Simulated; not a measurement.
## Relaxing Be3Sb2

These are results of DFT PBE, scalar-relativistic, plane waves, PAW, not measurements. Cutoff 420 eV, Γ-centred k mesh, Gaussian smearing, no spin polarisation in the final step.

Be3Sb2 was placed on the sites of a reported Mg3P2 cell (Pn-3m, No. 224), with Sb in place of P, Be in place of Mg, at a guessed volume.

```yaml
crystal:
  lattice:
    - [5.64702, 0.00000, 0.00000]
    - [0.00000, 5.64702, 0.00000]
    - [0.00000, 0.00000, 5.64702]
  atoms:
    - { symbol: Be, position: [0.00000, 0.50000, 0.50000] }
    - { symbol: Be, position: [0.00000, 0.50000, 0.00000] }
    - { symbol: Be, position: [0.50000, 0.00000, 0.50000] }
    - { symbol: Be, position: [0.00000, 0.00000, 0.50000] }
    - { symbol: Be, position: [0.50000, 0.00000, 0.00000] }
    - { symbol: Be, position: [0.50000, 0.50000, 0.00000] }
    - { symbol: Sb, position: [0.25000, 0.25000, 0.25000] }
    - { symbol: Sb, position: [0.25000, 0.75000, 0.75000] }
    - { symbol: Sb, position: [0.75000, 0.75000, 0.25000] }
    - { symbol: Sb, position: [0.75000, 0.25000, 0.75000] }
```

Cell and atoms relax at zero pressure; the relaxation can't lower the symmetry of the start. After a coarse first stage the cell is made exact in the group found at 0.06 Å.

Formation energies are uncorrected and refer to the elements' standard structures at the same level.

(1) What does it relax into?

(2) What are its volume, energy, density and gap?

## Answers

(1) It keeps Pn-3m (No. 224). Conventional cell: a = 5.766 Å. Be has 4 Sb at 2.50 Å and 4 Be at 2.88 Å; around Sb lie 6 Be at 2.50 Å.

```xyz
10
Lattice="5.7663 0.0000 0.0000 0.0000 5.7663 0.0000 0.0000 0.0000 5.7663" Properties=species:S:1:pos:R:3 pbc="T T T"
Be    0.0000    2.8831    2.8831
Be    0.0000    2.8831    0.0000
Be    2.8831    0.0000    2.8831
Be    0.0000    0.0000    2.8831
Be    2.8831    0.0000    0.0000
Be    2.8831    2.8831    0.0000
Sb    1.4416    1.4416    1.4416
Sb    1.4416    4.3247    4.3247
Sb    4.3247    4.3247    1.4416
Sb    4.3247    1.4416    4.3247
```

(2) The volume per atom is 19.17 Å³, the density is 4.69 g/cm³ and the energy over the elements is 0.44 eV/atom. The gap on the 8×8×8 mesh is 0 eV (a metal).

The final run used a 8×8×8 mesh on its 10-atom cell and 0.10 eV smearing. The k mesh leaves about 4 meV/atom of noise in metals. Spin–orbit coupling is left out. A structure relaxed within its symmetry needn't be a true minimum.

Cost: 3 runs of about 1 core-minutes in all, on Intel Xeon 6975P-C (Granite Rapids) (shared hosts).